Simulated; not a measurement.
# Relaxing an invented ErBi structure

All numbers below come from DFT PBE, scalar-relativistic, plane waves, PAW, and for the lanthanide a 4f-in-core norm-conserving potential. Cutoff 770 eV, Gaussian smearing, Γ-centred meshes. Cell and atoms relax first on a coarse mesh and then on a finer one. In between, the cell is made exact in the group found at 0.06 Å. In metals the finer mesh still leaves noise of several meV/atom or more. The steps can't lower the symmetry of their start. No spin polarisation.

The cell of ErBi is invented: random cell by space group and Wyckoff sites (Fd-3m, No. 227). Lengths were set from tabulated atomic sizes, so they are only a guess.

```cif
data_structure
_symmetry_space_group_name_H-M 'Fd-3m:1'
_symmetry_Int_Tables_number 227
_cell_length_a 7.5161
_cell_length_b 7.5161
_cell_length_c 7.5161
_cell_angle_alpha 90.000
_cell_angle_beta 90.000
_cell_angle_gamma 90.000
_cell_volume 424.59
loop_
_atom_site_label
_atom_site_type_symbol
_atom_site_symmetry_multiplicity
_atom_site_Wyckoff_symbol
_atom_site_fract_x
_atom_site_fract_y
_atom_site_fract_z
_atom_site_occupancy
Er1 Er 8 b 0.00000 0.00000 0.50000 1
Bi1 Bi 8 a 0.25000 0.25000 0.25000 1
```

Formation energies are uncorrected and refer to the elements' standard structures at the same level.

Problem. Describe the relaxed structure.

Solution. The symmetry stays Fd-3m (No. 227). The end has the NaTl (B32) type. The volume per atom grows by 11.3 %, from 26.5 to 29.5 Å³. The shortest distance goes from 3.25 Å (Er–Bi, Bi–Bi and Er–Er) to 3.37 Å (Er–Bi, Bi–Bi and Er–Er). Conventional cell: a = 7.788 Å. Er has 4 Bi at 3.37 Å, 4 Er at 3.37 Å and 6 Bi at 3.89 Å; Bi has 4 Bi at 3.37 Å, 4 Er at 3.37 Å and 6 Er at 3.89 Å.

```cif
data_structure
_symmetry_space_group_name_H-M 'Fd-3m:1'
_symmetry_Int_Tables_number 227
_cell_length_a 7.7883
_cell_length_b 7.7883
_cell_length_c 7.7883
_cell_angle_alpha 90.000
_cell_angle_beta 90.000
_cell_angle_gamma 90.000
_cell_volume 472.43
loop_
_atom_site_label
_atom_site_type_symbol
_atom_site_symmetry_multiplicity
_atom_site_Wyckoff_symbol
_atom_site_fract_x
_atom_site_fract_y
_atom_site_fract_z
_atom_site_occupancy
Er1 Er 8 b 0.00000 0.00000 0.50000 1
Bi1 Bi 8 a 0.25000 0.25000 0.25000 1
```

Problem. Give its energy and gap.

Solution. The energy over the elements is −0.14 eV/atom and the gap on the 10×10×10 mesh of the 4-atom cell is 0 eV (a metal).

The last run used Gaussian smearing of 0.10 eV. Spin–orbit coupling, which can matter for Bi, is left out. Symmetry constrained the relaxation, so the result can be a saddle point. In all, the 3 runs took 110 s on 1 thread of Arm Neoverse V1 (shared host). Another cell of ErBi relaxed alike, in Fm-3m, lies 0.69 eV/atom lower, so this cell isn't the stable form at this level.

The lanthanide is trivalent by construction, without f bands, f moments or other valences. The reference runs of the other elements, and any phases without the lanthanide, used 420 eV, which shifts energies against them by under 10 meV/atom. The lanthanide's reference is the lowest of its hcp, dhcp and fcc cells.
